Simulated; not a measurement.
All numbers below come from DFT PBE, scalar-relativistic, plane waves, PAW. All cells share a 420 eV cutoff and Γ-centred k meshes spaced at most about 0.3 Å⁻¹ (about 0.25 or finer for metals, 2π included). Collinear spin in cells that started with moments and kept them past the coarse steps, no spin elsewhere.

These are static total energies at zero pressure. All come from trial cells, and lower structures may exist.

**Question.** Which of these relaxed structures of KRuO2 is the lowest in energy?
A.

```
K Ru O
1.0
     2.78101    0.00000    0.00000
     0.00000    2.78101    0.00000
     0.00000    0.00000    6.22632
K Ru O
1 1 2
Direct
  0.00000 0.00000 0.50000
  0.00000 0.00000 0.00000
  0.50000 0.50000 0.18765
  0.50000 0.50000 0.81235
```

B.

```
K Ru O
1.0
     2.98077    0.00000    0.00000
     0.00000    3.20817    0.00000
     0.00000    0.00000    6.08257
K Ru O
1 1 2
Direct
  0.00000 0.50000 0.50000
  0.00000 0.00000 0.00000
  0.50000 0.00000 0.78478
  0.50000 0.00000 0.21522
```

C.

```
K Ru O
1.0
     3.79780    0.00000    0.00000
     0.00000    3.79780    0.00000
     0.00000    0.00000    4.48044
K Ru O
1 1 2
Direct
  0.50000 0.50000 0.50000
  0.00000 0.00000 0.00000
  0.50000 0.00000 0.00000
  0.00000 0.50000 0.00000
```

**Answer.** C. It has space group P4/mmm (No. 123); the next, B, with space group Pmmm (No. 47), lies 141 meV/atom higher. Largest moments: C 0.0 μB, B 1.2 μB, A no spin. Counting O atoms around K and Ru (those within 1.25 times the shortest such distance or 1.15 times the sum of covalent radii, 1.27 where that leaves under three), the lowest and the next both have K 8, Ru 4.

In P4/mmm at 12.0 Å³/atom an odd number of electrons in the primitive cell allows no gap without spin; a larger cell or a magnetic state could open one. The magnetic state reached may not be the lowest. Cells relaxed within their symmetry can be saddle points. Some candidate types were left out of the draw beforehand, so a known form may be missing.

Run times: 3 of the runs behind this (PBE cell relaxation; inputs of 4 atoms) took 2.8 to 8.7 min of wall time each, on one thread of Intel Xeon at 2.5 GHz (Skylake/Cascade Lake). Launch command: `dft run input.yaml --threads 1 --pin off --max-ram 2560MiB --backend cpu --events-out ev --progress --plain --runs-dir out`. The hosts were shared with other jobs. The program was a development build.
